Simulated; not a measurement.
Structure relaxation of SbPd2

Theory: DFT PBE, scalar-relativistic, plane waves, PAW. Cutoff 420 eV, Γ-centred k mesh, Gaussian smearing, no spin polarisation in the final step.

The start puts SbPd2 on the cadmium chloride structure type (R-3m, No. 166), with Sb in place of Cd, Pd in place of Cl, at a guessed volume.

```yaml
crystal:
  lattice:
    - [1.72578, 0.99638, 5.21229]
    - [-1.72578, 0.99638, 5.21229]
    - [0.00000, -1.99276, 5.21229]
  atoms:
    - { symbol: Sb, position: [0.00000, 0.00000, 0.00000] }
    - { symbol: Pd, position: [0.75000, 0.75000, 0.75000] }
    - { symbol: Pd, position: [0.25000, 0.25000, 0.25000] }
```

Cell and atoms relax at zero pressure; the relaxation can't lower the symmetry of the start. After a coarse first stage the cell is made exact in the group found at 0.06 Å.

Energies over the elements count from the elements' standard structures at the same level, with no empirical corrections.

Problem. Describe the relaxed structure.

Solution. It ends in Fm-3m (No. 225). The result has the fluorite structure. Conventional cell: a = 6.215 Å. Sb is coordinated by 8 Pd at 2.69 Å; Pd is coordinated by 4 Sb at 2.69 Å and 6 Pd at 3.11 Å.

```cif
data_structure
_symmetry_space_group_name_H-M 'Fm-3m'
_symmetry_Int_Tables_number 225
_cell_length_a 6.2147
_cell_length_b 6.2147
_cell_length_c 6.2147
_cell_angle_alpha 90.000
_cell_angle_beta 90.000
_cell_angle_gamma 90.000
_cell_volume 240.03
loop_
_atom_site_label
_atom_site_type_symbol
_atom_site_symmetry_multiplicity
_atom_site_Wyckoff_symbol
_atom_site_fract_x
_atom_site_fract_y
_atom_site_fract_z
_atom_site_occupancy
Sb1 Sb 4 a 0.00000 0.00000 0.00000 1
Pd1 Pd 8 c 0.25000 0.75000 0.75000 1
```

Problem. What are its volume, energy, density and gap?

Solution. The volume per atom is 20.00 Å³. The density is 9.26 g/cm³. The energy over the elements is -0.34 eV/atom and the gap on the 14×14×14 mesh is 0 eV (a metal).

The final run used a 14×14×14 mesh on its 3-atom cell and 0.10 eV smearing. For metals, differences of a few meV/atom aren't resolved. Spin–orbit coupling is left out. Symmetry constrained the relaxation, so the result can be a saddle point. The steps took of the order of 90 core-seconds in all.

Cost: 3 runs of about 1.6 core-minutes in all, on Intel Xeon Platinum 8488C (Sapphire Rapids) (shared hosts).